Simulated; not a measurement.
# CuO (Pm-3m): reference runs

Aim: a first look at CuO with PBE, on the cell as given and on a disturbed one.

All numbers are computed with an electronic-structure code; they aren't measurements. Logs are shortened: lines on timing, memory, paths and dates and some standing lists are left out, and cuts for length are marked.

### 1 The crystal as given

The structure is cubic, space group Pm-3m (No. 221). Conventional cell: a = 2.553 Å, b = 2.553 Å, c = 2.553 Å, α = 90.00°, β = 90.00°, γ = 90.00°. Around Cu (site symmetry m-3m) lie 8 O at 2.21 Å. O (site symmetry m-3m) is surrounded by 8 Cu at 2.21 Å.

Measurements of this composition are mostly on another form, of space group No. 15.

### 2 Single point, PBE

input.yaml reads:

```yaml
crystal:
  lattice:
    - [2.55255061, 0.0, 0.0]
    - [0.0, 2.55255061, 0.0]
    - [0.0, 0.0, 2.55255061]
  atoms:
    - { symbol: Cu, position: [0.0, 0.0, 0.0] }
    - { symbol: O, position: [0.5, 0.5, 0.5] }
kpoints:
  mp_grid: { grid: [10, 10, 10] }
scf:
  occupations: { method: fermi_dirac, width: 0.05 }
hamiltonian:
  xc: pbe
  pseudopotentials: { kind: all_electron, lapw: { basis_error: 0.001 } }
output:
  forces: true
  stress: true
  eigenvalues: true
  populations: true
```

Potentials or basis: all-electron LAPW, scalar-relativistic.

Run with:

```sh
$ dft run input.yaml --threads 1 --pin off --max-ram 3072MiB --backend cpu --events-out ev --progress --plain --runs-dir out
```

The program printed:

```text
Warning: RAYON_NUM_THREADS=1 ignored (pool sized by the plan → 1); use --threads N
Cu: projections on atomic orbitals take those of the free atom 1s2 2s2 2p6 3s2 3p6 3d10 4s1, of charge +0.00 (hamiltonian.pseudopotentials.projection_atoms)
O: projections on atomic orbitals take those of the free atom 1s2 2s2 2p4, of charge +0.00 (hamiltonian.pseudopotentials.projection_atoms)
LAPW: plane waves up to 9.379 Å⁻¹, error target 1.0e-3 eV per atom; small_component_spin mean_spin; O in spheres of 1.001 Å, 8 of its electrons in bands, Dirac shells []; Cu in spheres of 1.209 Å, 19 of its electrons in bands, Dirac shells [] (how accurate: hamiltonian.pseudopotentials.lapw.basis_error, Limitations)
Engine: dft, x86_64-unknown-linux-gnu
Pseudopotentials: kind: all_electron
Pseudopotential: Cu, LAPW, valence charge 19, lapw/all_electron/scalar/gaussian/Cu, Koelling and Harmon's equation, gaussian nucleus
Pseudopotential: O, LAPW, valence charge 8, lapw/all_electron/scalar/gaussian/O, Koelling and Harmon's equation, gaussian nucleus
Functional definition: PBE
  parameter kappa = 0.804
  parameter beta = 0.06672455060314922
  exchange = pbe_x(kappa = kappa, mu = beta*pi^2/3)
  correlation = pbe_c(beta = beta)
Crystal: 2 atoms, lattice volume = 16.631 Å³
Basis set: ecut = 335.1336932028717 eV, 251 PW (Γ), exchange–correlation at level 2
Bands: 18, of which v1, the nominal top of the filled ones, is band 14 counted from 1 (13 counted from 0)
Symmetry: 48 space group operations
Space group: Pm-3m (ITA 221), of the structure as read, at distance tolerance 2.6e-5 Å
k-points: 56 of 1000
Non-local potential: Cu, projectors of the file, none
Non-local potential: O, projectors of the file, none
Initial density: superposition of atomic densities (chi_scale 0.1, normalization cell, long waves kept (reshape's long-wave potential 0.00 eV rms))
Initial wavefunctions: plane waves of lowest kinetic energy (no species holds an atomic orbital)
Functional: x = pbe(κ = 0.804, μ = 0.2195149727645171), c = pbe(β = 0.06672455060314922)
iter 1 solved again at ethr=1.81e-2 eV; its pass at ethr=1.00e-1 eV (dr2=4.89e0 eV) is discarded
SCF iter   1: F=—  HF=-47082.976571 eV  |F-HF|=—  |Δ(HF+E_count)|=         —  Δρ=1.56e-1  dr2=4.89e0  ethr=1.81e-2  ⟨swp⟩=2.0  Hψ=6594  notcnv=0
preconditioner: auto → none  [metal: Δε(μ)=0.012 eV  Ē_g=15.514 eV  σ=0.050 eV  W_gap=0.06  n_scr=6 (ndim 8)  ℏωp=37.5 eV  f_vac=0.000  D(μ)=5.49/eV (n_scr^D=122)  sad-step TF]
SCF iter   2: F=—  HF=-47084.474474 eV  |F-HF|=—  |Δ(HF+E_count)|=    1.50e0  Δρ=9.83e-2  dr2=1.63e0  ethr=1.81e-2  ⟨swp⟩=2.7  Hψ=3059  notcnv=0
iter 3 solved again at ethr=6.06e-5 eV; its pass at ethr=6.05e-3 eV (dr2=1.64e-2 eV) is discarded
SCF iter   3: F=—  HF=-47080.199639 eV  |F-HF|=—  |Δ(HF+E_count)|=    4.27e0  Δρ=1.46e-2  dr2=1.64e-2  ethr=6.06e-5  ⟨swp⟩=2.2  Hψ=5238  notcnv=0
SCF iter   4: F=—  HF=-47079.985665 eV  |F-HF|=—  |Δ(HF+E_count)|=   2.14e-1  Δρ=1.60e-2  dr2=5.50e-2  ethr=6.06e-5  ⟨swp⟩=3.0  Hψ=3337  notcnv=0
SCF iter   5: F=—  HF=-47079.977398 eV  |F-HF|=—  |Δ(HF+E_count)|=         —  Δρ=7.43e-3  dr2=1.10e-2  ethr=6.06e-5  ⟨swp⟩=2.1  Hψ=3034  notcnv=0
the basis was enlarged: its passes take 484.0 KiB over the memory plan, 1 of 1 planned eigensolver slots
SCF iter   6: F=—  HF=-47079.972510 eV  |F-HF|=—  |Δ(HF+E_count)|=   4.89e-3  Δρ=3.40e-3  dr2=2.29e-3  ethr=4.06e-5  ⟨swp⟩=2.0  Hψ=2804  notcnv=0
SCF iter   7: F=—  HF=-47079.971142 eV  |F-HF|=—  |Δ(HF+E_count)|=   1.37e-3  Δρ=5.69e-4  dr2=6.44e-5  ethr=8.48e-6  ⟨swp⟩=2.0  Hψ=2804  notcnv=0
SCF iter   8: F=—  HF=-47079.971104 eV  |F-HF|=—  |Δ(HF+E_count)|=   3.76e-5  Δρ=6.33e-5  dr2=8.07e-7  ethr=2.38e-7  ⟨swp⟩=2.0  Hψ=2804  notcnv=0
SCF iter   9: F=-47079.971103 eV  HF=-47079.971103 eV  |F-HF|=3.11e-8  |Δ(HF+E_count)|=   1.34e-6  Δρ=7.54e-6  dr2=1.15e-8  ethr=2.99e-9  ⟨swp⟩=2.0  Hψ=2804  notcnv=0
SCF 1 converged in 9 iterations: F = -47079.971103 eV  dr2 = 1.15e-8
SCF converged after 9 iterations
Free energy (F): -47079.971103 eV
Harris-Foulkes:  -47079.971103 eV  (|F-HF|=3.11e-8)
Internal energy: -47079.948773 eV  (E = F + TS)
E sigma→0 (E₀):  -47079.959938 eV
Entropy (-TS):   -0.022330 eV (-11.165 meV/atom)
Fermi energy:    15.564782 eV
--- Per-component energies (eV) ---
  E_band       = -1317.639302
  E_kinetic    = 47856.556761
  E_xc         = -2073.179656
  E_electrostatic = -92863.325878  (all electrons and nuclei)
  E_smearing   = -0.022330  (= −TS)
  E_closure    = 0.000000  (closes the sum)
  E_atoms      = -47071.435960  (free atoms, spherical and without spin; not in F)
  Σ components = -47079.971103   (vs F -47079.971103, Δ=0.00e0)
  Basis errors (estimates in eV, not in F): energy 3.0e-4 per atom: plane waves 2.7e-4 (1.4e-4 summed), levels above the bands 3.6e-162, relativity 2.8e-8, radial functions 3.2e-5, core shells 9.5e-11; eigenvalues (radial functions only) 1.7e-5; not estimated: angular momenta, meshes, grids; target (lapw.basis_error) 1.0e-3; muffin-tin radii O 1.001 Å, Cu 1.209 Å
--- Forces (eV/Å), atoms counted from 1 ---
  atom   1  Cu    -0.00000000     0.00000000    -0.00000000
  atom   2  O      0.00000000    -0.00000000    -0.00000000
  max |Σ_I F_I| component: 1.57e-30 eV/Å
--- Stress (GPa, compression-positive) ---
       20.779063      -0.000000       0.000000
       -0.000000      20.779063       0.000000
        0.000000       0.000000      20.779063
  P = ⅓ Tr σ = 20.7791 GPa (207.791 kbar)
--- Band table (eV; the first three rows and the last of 56) ---
  k-point 0: bands = ["-490.6809", "-96.7364", "-54.0985", "-54.0985", "-54.0985", "-4.5893", "11.8775", "11.8775", "13.4371", "13.4371", "13.4371", "13.8376", "13.8376", "13.8376", "16.7968", "31.7179", "31.7179", "36.5164"]
  k-point 1: bands = ["-490.6809", "-96.7359", "-54.1041", "-54.0980", "-54.0980", "-4.4728", "11.4989", "11.9068", "13.0050", "13.0050", "13.0762", "13.8443", "14.3132", "14.3132", "17.5361", "31.0726", "31.8120", "36.3223"]
  k-point 2: bands = ["-490.6809", "-96.7347", "-54.1189", "-54.0969", "-54.0969", "-4.1484", "10.1249", "11.9844", "12.5029", "12.5029", "13.2008", "13.8619", "14.9352", "14.9352", "18.8415", "29.4906", "32.0932", "35.7489"]
  k-point 55: bands = ["-490.6809", "-96.7221", "-54.1457", "-54.1457", "-54.1457", "-1.1749", "8.9144", "8.9144", "8.9144", "14.3702", "14.3702", "15.9430", "15.9430", "15.9430", "22.6301", "22.6301", "22.6301", "29.8905"]
--- Löwdin populations: 2 sites ---
  site symbol       q [e]
     0     Cu     28.0057
     1      O      8.8695
  spilling = 0.003373 (of n_electrons = 37.000000)
```

Run time: 6.2 s. Hardware: 1 thread of AMD EPYC 7R43 (Zen 3), shared host; peak memory 0.33 GiB.

Results:

| Property | Result |
| --- | --- |
| Free energy | -47079.9711 eV |
| Pressure | 20.8 GPa |
| Band gap on the k mesh | none (metal or under the smearing width) |
| Loewdin charges | Cu +0.99; O -0.87 e |

Caveat: the atomic charges don't sum to the cell's charge; so large a pressure means that the cell lies far from this level's equilibrium, or that cutoff or potentials fall short; an odd number of electrons without spin polarisation forces a metal; a magnetic or distorted state may lie lower; the run has no spin polarisation; semilocal functionals often make such compounds metallic where correlation or magnetic order opens a gap, which also shifts bond lengths.

### 3 Equation of state, PBE

Potentials or basis: all-electron LAPW, scalar-relativistic.

No new run: the results of the series are fitted here.

Results:

| Property | Result |
| --- | --- |
| Equilibrium volume | 9.15 Å³/atom (rough: see the caveat) |
| Bulk modulus | 173 GPa (rough) |

Energy against volume, from the lowest point:
```
volume (Å³/atom)  energy (meV/atom)
           7.817             134.69
           7.983              97.30
           8.149              66.73
           8.316              42.31
           8.482              23.40
           8.648               9.47
           8.815               0.00
```

Caveat: the minimum lies near or beyond the end of the volumes run; the run has no spin polarisation.

### 4 Single point, PBE (atoms moved at random, drawn with an rms of 0.05 Å)

input.yaml, as its differences from that of step 2:

```diff
@@ -6,4 +6,4 @@
   atoms:
-    - { symbol: Cu, position: [0.0, 0.0, 0.0] }
-    - { symbol: O, position: [0.5, 0.5, 0.5] }
+    - { symbol: Cu, position: [0.012894, 0.002747, -0.003667] }
+    - { symbol: O, position: [0.483761, 0.502269, 0.500364] }
 kpoints:
```

Potentials or basis: all-electron LAPW, scalar-relativistic.

Run with:

```sh
$ dft run input.yaml --threads 1 --pin off --max-ram 3072MiB --backend cpu --events-out ev --progress --plain --runs-dir out
```

The program printed:

```text
Warning: RAYON_NUM_THREADS=1 ignored (pool sized by the plan → 1); use --threads N
Cu: projections on atomic orbitals take those of the free atom 1s2 2s2 2p6 3s2 3p6 3d10 4s1, of charge +0.00 (hamiltonian.pseudopotentials.projection_atoms)
O: projections on atomic orbitals take those of the free atom 1s2 2s2 2p4, of charge +0.00 (hamiltonian.pseudopotentials.projection_atoms)
LAPW: plane waves up to 9.611 Å⁻¹, error target 1.0e-3 eV per atom; small_component_spin mean_spin; O in spheres of 0.977 Å, 8 of its electrons in bands, Dirac shells []; Cu in spheres of 1.184 Å, 19 of its electrons in bands, Dirac shells [] (how accurate: hamiltonian.pseudopotentials.lapw.basis_error, Limitations)
[... 9 set-up lines as earlier in the session ...]
Crystal: 2 atoms, lattice volume = 16.631 Å³
Basis set: ecut = 351.9322429120986 eV, 251 PW (Γ), exchange–correlation at level 2
Bands: 18, of which v1, the nominal top of the filled ones, is band 14 counted from 1 (13 counted from 0)
Symmetry: 1 space group operations
Space group: P1 (ITA 1), of the structure as read, at distance tolerance 2.6e-5 Å
k-points: 504 of 1000 (time reversal used)
[... 5 set-up lines as earlier in the session ...]
iter 1 solved again at ethr=1.95e-2 eV; its pass at ethr=1.00e-1 eV (dr2=5.25e0 eV) is discarded
SCF iter   1: F=—  HF=-47082.974823 eV  |F-HF|=—  |Δ(HF+E_count)|=         —  Δρ=1.61e-1  dr2=5.25e0  ethr=1.95e-2  ⟨swp⟩=2.0  Hψ=59618  notcnv=0
preconditioner: auto → none  [metal: Δε(μ)=0.004 eV  Ē_g=15.518 eV  σ=0.050 eV  W_gap=0.02  n_scr=6 (ndim 8)  ℏωp=37.5 eV  f_vac=0.000  D(μ)=5.61/eV (n_scr^D=146)  sad-step TF]
SCF iter   2: F=—  HF=-47084.278735 eV  |F-HF|=—  |Δ(HF+E_count)|=    1.30e0  Δρ=9.94e-2  dr2=1.69e0  ethr=1.95e-2  ⟨swp⟩=2.7  Hψ=27158  notcnv=0  defer=1
iter 3 solved again at ethr=4.57e-5 eV; its pass at ethr=6.26e-3 eV (dr2=1.23e-2 eV) is discarded
SCF iter   3: F=—  HF=-47080.168864 eV  |F-HF|=—  |Δ(HF+E_count)|=    4.11e0  Δρ=1.39e-2  dr2=1.24e-2  ethr=4.57e-5  ⟨swp⟩=2.2  Hψ=46901  notcnv=0  defer=5
SCF iter   4: F=—  HF=-47079.974500 eV  |F-HF|=—  |Δ(HF+E_count)|=         —  Δρ=1.41e-2  dr2=4.34e-2  ethr=4.57e-5  ⟨swp⟩=3.0  Hψ=30533  notcnv=0
the basis was enlarged: its passes take 102.7 KiB over the memory plan, 1 of 1 planned eigensolver slots
SCF iter   5: F=—  HF=-47079.968265 eV  |F-HF|=—  |Δ(HF+E_count)|=   6.23e-3  Δρ=6.28e-3  dr2=7.97e-3  ethr=4.57e-5  ⟨swp⟩=2.0  Hψ=27216  notcnv=0
SCF iter   6: F=—  HF=-47079.964634 eV  |F-HF|=—  |Δ(HF+E_count)|=   3.63e-3  Δρ=2.18e-3  dr2=9.53e-4  ethr=2.95e-5  ⟨swp⟩=2.0  Hψ=25200  notcnv=0
SCF iter   7: F=—  HF=-47079.964078 eV  |F-HF|=—  |Δ(HF+E_count)|=   5.57e-4  Δρ=2.12e-4  dr2=8.81e-6  ethr=3.53e-6  ⟨swp⟩=2.0  Hψ=25202  notcnv=0
SCF iter   8: F=-47079.964073 eV  HF=-47079.964073 eV  |F-HF|=1.99e-9  |Δ(HF+E_count)|=   4.67e-6  Δρ=1.20e-5  dr2=1.24e-8  ethr=3.26e-8  ⟨swp⟩=2.0  Hψ=25200  notcnv=0
SCF 1 converged in 8 iterations: F = -47079.964073 eV  dr2 = 1.24e-8
SCF converged after 8 iterations
Free energy (F): -47079.964073 eV
Harris-Foulkes:  -47079.964073 eV  (|F-HF|=1.99e-9)
Internal energy: -47079.941326 eV  (E = F + TS)
E sigma→0 (E₀):  -47079.952700 eV
Entropy (-TS):   -0.022746 eV (-11.373 meV/atom)
Fermi energy:    15.570772 eV
--- Per-component energies (eV) ---
  E_band       = -1317.723277
  E_kinetic    = 47856.713055
  E_xc         = -2073.204354
  E_electrostatic = -92863.450028  (all electrons and nuclei)
  E_smearing   = -0.022746  (= −TS)
  E_closure    = 0.000000  (closes the sum)
  E_atoms      = -47071.435960  (free atoms, spherical and without spin; not in F)
  Σ components = -47079.964073   (vs F -47079.964073, Δ=0.00e0)
  Basis errors (estimates in eV, not in F): energy 3.2e-4 per atom: plane waves 2.7e-4 (1.4e-4 summed), levels above the bands 1.3e-162, relativity 3.8e-8, radial functions 5.4e-5, core shells 2.5e-10; eigenvalues (radial functions only) 1.8e-5; not estimated: angular momenta, meshes, grids; target (lapw.basis_error) 1.0e-3; muffin-tin radii O 0.977 Å, Cu 1.184 Å
--- Forces (eV/Å), atoms counted from 1 ---
  atom   1  Cu    -0.17769607    -0.00317684     0.02675787
  atom   2  O      0.17769350     0.00317721    -0.02675696
  max |Σ_I F_I| component: 2.57e-6 eV/Å
--- Stress (GPa, compression-positive) ---
       21.194840       0.004433      -0.037579
        0.004433      21.398479      -0.000713
       -0.037579      -0.000713      21.394350
  P = ⅓ Tr σ = 21.3292 GPa (213.292 kbar)
--- Band table (eV; the first three rows and the last of 504) ---
  k-point 0: bands = ["-490.6797", "-96.7385", "-54.1046", "-54.1045", "-54.0929", "-4.5973", "11.8035", "11.8684", "13.3450", "13.3471", "13.5364", "13.8286", "13.9202", "13.9211", "16.7950", "31.6196", "31.7174", "36.5243"]
  k-point 1: bands = ["-490.6797", "-96.7381", "-54.1101", "-54.1041", "-54.0925", "-4.4809", "11.4703", "11.8511", "12.9645", "13.0294", "13.1007", "13.8383", "14.3415", "14.3580", "17.5308", "31.0626", "31.7423", "36.3280"]
  k-point 2: bands = ["-490.6797", "-96.7369", "-54.1248", "-54.1030", "-54.0913", "-4.1568", "10.1077", "11.9242", "12.4731", "12.5815", "13.1817", "13.8575", "14.9516", "14.9560", "18.8331", "29.4958", "32.0312", "35.7511"]
  k-point 503: bands = ["-490.6797", "-96.7242", "-54.1518", "-54.1517", "-54.1400", "-1.1922", "8.9074", "8.9077", "8.9281", "14.3636", "14.3723", "15.9160", "15.9162", "15.9442", "22.6383", "22.6762", "22.6772", "29.8762"]
--- Löwdin populations: 2 sites ---
  site symbol       q [e]
     0     Cu     28.0048
     1      O      8.8701
  spilling = 0.003382 (of n_electrons = 37.000000)
```

populations.tsv:

```text
# site	symbol	l	j	q
# orbitals = lowdin
# n_electrons = 37.000000
# spilling = 0.003382
# projection_atom_Cu: 1s2 2s2 2p6 3s2 3p6 3d10 4s1
# projection_atom_O: 1s2 2s2 2p4
0	Cu	0_1S	-	1.999992
0	Cu	0_2S	-	1.999582
0	Cu	0_3S	-	1.988795
0	Cu	0_4S	-	0.520257
0	Cu	1_2P	-	5.999997
0	Cu	1_3P	-	5.998747
0	Cu	2_3D	-	9.497426
1	O	0_1S	-	1.999436
1	O	0_2S	-	1.901015
1	O	1_2P	-	4.969633
```

Wall time 71 s (1 thread of AMD EPYC 7R43 (Zen 3), shared host); peak memory 0.79 GiB.

What came out:

```
Free energy            : -47079.9641 eV
Pressure               : 21.3 GPa
Largest force          : 0.180 eV/Å
Band gap on the k mesh : none (metal or under the smearing width)
Loewdin charges        : Cu +1.00; O -0.87 e
```

Forces on the atoms (eV/Å):
```
Cu  -0.178 -0.003  0.027
O    0.178  0.003 -0.027
```

Caveat: the atomic charges don't sum to the cell's charge; an odd number of electrons without spin polarisation forces a metal; a magnetic or distorted state may lie lower; the run has no spin polarisation; semilocal functionals often make such compounds metallic where correlation or magnetic order opens a gap, which also shifts bond lengths.

### 5 Overview

```csv
task,cell,cutoff (eV),basis error allowed,gap on the mesh (eV),pressure (GPa)
single point,as given,335,0.001 eV/atom,none,20.8
equation of state,as given,-,0.0005 eV/atom,-,-
single point,"atoms moved at random, drawn with an rms of 0.05 Å",352,0.001 eV/atom,none,21.3
```

Alike in all rows: level PBE; potentials or basis all-electron LAPW, scalar-relativistic; no spin polarisation; k mesh 10 × 10 × 10; smearing fermi-dirac 0.05 eV.

Caveats: the run has no spin polarisation; an odd number of electrons without spin polarisation forces a metal (some runs); a magnetic or distorted state may lie lower (some runs); semilocal functionals often make such compounds metallic where correlation or magnetic order opens a gap, which also shifts bond lengths (some runs); so large a pressure means that the cell lies far from this level's equilibrium, or that cutoff or potentials fall short (some runs); the minimum lies near or beyond the end of the volumes run (some runs).

Compare energies only between runs with the same functional and basis.
